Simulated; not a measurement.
Two free-standing sheets computed with a PAW code: BTe (GaSe-type monolayer, relaxed with r2SCAN, a = 3.556 Å); WSi₂P₄ (MoSi2N4-type monolayer, relaxed with r2SCAN, a = 3.469 Å). Levels count from the vacuum; they are Kohn-Sham or hybrid levels of free sheets, without interface dipoles, strain from stacking or quasiparticle shifts. Simulated, non-magnetic, generated structures, which need not be known phases.

| level | BTe valence top (eV) | BTe conduction bottom (eV) | WSi₂P₄ valence top (eV) | WSi₂P₄ conduction bottom (eV) |
| --- | --- | --- | --- | --- |
| PBE | -4.65 | -3.11 | -5.07 | -4.56 |
| r2SCAN | -4.83 | -3.05 | -5.20 | -4.63 |
| HSE06 | -5.05 | -2.87 | -5.33 | -4.54 |
| PBE0 | -5.37 | -2.53 | -5.62 | -4.26 |

(1) Work out the band offsets of the pair with HSE06.

(2) Which type of alignment is that, and where do carriers collect?

(3) What is the lattice mismatch?

(4) Do the edges of WSi₂P₄ straddle the water redox levels at pH 0, −4.44 and −5.67 eV?

Results:

(1) Valence offset: -5.05 − (-5.33) = 0.28 eV, with BTe on top. Conduction offset: |-2.87 − (-4.54)| = 1.67 eV, with WSi₂P₄ lower.

(2) Type II: holes collect in BTe and electrons in WSi₂P₄, across an interlayer gap of -4.54 − (-5.05) = 0.51 eV. All levels in the table give this type.

(3) (3.469 − 3.556)/3.556 = -2.4 %, so a stack forms a moiré pattern or strains both layers.

(4) The conduction bottom, -4.54 eV, lies 0.10 eV below H⁺/H₂, and the valence top, -5.33 eV, 0.34 eV above O₂/H₂O: no.

Spin-orbit coupling is left out, which matters wherever the heavy atoms make up the band edges.

Where an edge lies off the special points, it is a point of the mesh or the k point where a search put PBE's edge or least direct gap, reused for the other functionals, whose own edges may lie a little apart; PBE's own value is read along its path and can be a few hundredths of an eV high.

The meshes of the hybrids are coarse, so their gaps aren't converged to the digits shown.

For some runs the program warns that the potential is rough where the density is thin, which bears on empty states near the vacuum.

Wall time of the runs with 4 to 7 atoms in the input: PBE band structure (2 runs), 4.2 to 7 s each; r2SCAN single point (2 runs), 7.4 to 13 s each; PBE relaxation (2 runs), 17 to 24 s each; r2SCAN relaxation (2 runs), 26 to 44 s each; PBE0 single point (2 runs), 84 s to 2.2 min each; HSE06 single point (2 runs), 84 s to 2.3 min each. They ran on 4 threads of AMD EPYC 9R45 (Zen 5) or Intel Xeon Platinum 8259CL (Skylake/Cascade Lake). Launch command: `dft run input.yaml --threads 4 --pin off --max-ram 5529MiB --backend cpu --events-out ev --progress --plain --runs-dir out`. Each time covers all that its run computed. The hosts were shared with other jobs. The program was a development build.
